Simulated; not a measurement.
Computed with an electronic-structure code (plane waves, PAW, 600 eV cutoff): PBEsol, scalar-relativistic, no spin polarisation, 6×6×6 k-mesh, Gaussian smearing of 0.05 eV. The datasets are the program's generated set soft_2.

The calculation on Ca2AsX, where X is one element, gave:

* Space group: R-3m (No. 166)
* Conventional cell: a = 4.363 Å, b = 4.363 Å, c = 22.537 Å, α = 90.00°, β = 90.00°, γ = 120.00°
* Volume: 30.96 Å³/atom
* Band gap: 1.47 eV
* Smallest direct gap: 1.67 eV
* Formation energy from the elements (0 K, uncorrected): -1.33 eV/atom

Sites: Ca on 6c, As on 3b, X on 3a.

Q: Which element is X?
A. Bi
B. At
C. Fr

A: B. X is At, so the compound is Ca2AsAt.

The start was a prototype's sites filled with these elements, not a measured cell.

Semilocal functionals underestimate band gaps, commonly by a third or more. These numbers lack spin–orbit coupling. The cutoff lies a little under the one recommended for one of the datasets.

The PBEsol single point behind this (4 atoms in its input) needed 36 s of wall time on 4 threads (processor not recorded). The command was `dft run input.yaml --threads 4 --pin off --max-ram 4096MiB --backend cpu --events-out ev --progress --plain --runs-dir out`. The program was a development build.
